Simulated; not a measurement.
**MoP (zincblende structure)**

Level of theory: DFT, PBEsol, scalar-relativistic, no spin polarisation; plane waves to 420 eV with PAW datasets, Γ-centred 12×12×12 mesh, 0.05 eV Gaussian smearing; PAW files: the program's generated set soft_2.

```
Mo P
1.0
     0.00000    2.67472    2.67472
     2.67472    0.00000    2.67472
     2.67472    2.67472    0.00000
Mo P
1 1
Direct
  0.00000 0.00000 0.00000
  0.25000 0.25000 0.25000
```

The start was a prototype's sites filled with these elements. The Crystallography Open Database lists the compound in space group P-6m2, so this is a trial structure.

The run above is the reference. The same cell was run again with other input settings; several of them aren't fit for production, so the rows show the settings' effect and aren't properties of the material.

```tsv
keys changed	outcome	ΔE (meV/atom)	P (GPa)	gap on the mesh (eV)	cell moment (μB)	largest force component (eV/Å)	SCF iterations	rough core-seconds	new warnings
none (reference)	converged	0.0	0.0	metal	–	0.000	–	–	–
crystal.symmetry: {"detect": false}	converged	0.0	0.0	metal	–	0.000	6	100	–
scf.eigensolver.kind: "davidson"; basis.precision: "f64"	converged	0.0	0.0	metal	–	0.000	6	6	–
```

These changes also left energy (to 0.1 meV/atom), pressure, gap, moment and forces as in the reference: scf.occupations.method: "gaussian" → "fermi_dirac"; scf.occupations.width: 0.05 → 0.025; scf.algorithm: "density_mixing" | accuracy: "low".

ΔE is the energy with the smearing extrapolated to zero. It is left out where the change alters the Hamiltonian or the spin treatment. The varied runs start from atomic densities (corrected by the program's trained start where that serves), with the default search for lower states unless a row changes it.

**Question.** What happens with these changes: kpoints.mp_grid.grid: [12, 12, 12] → [15, 15, 15]?

**Answer.** outcome converged, ΔE (meV/atom) -1.8, P (GPa) 0.0, gap on the mesh (eV) metal, largest force component (eV/Å) 0.000, SCF iterations 6, rough core-seconds 15.

1 further run (cut off, refused for memory, with changed atoms or starts, or in doubt) is left out.

Of the reference: The cell is a metal with an odd number of electrons, and spin polarisation wasn't tried.

Hardware for the timed runs behind this: 4 threads of Arm Neoverse N1. The hosts were shared with other jobs. The program was a development build.
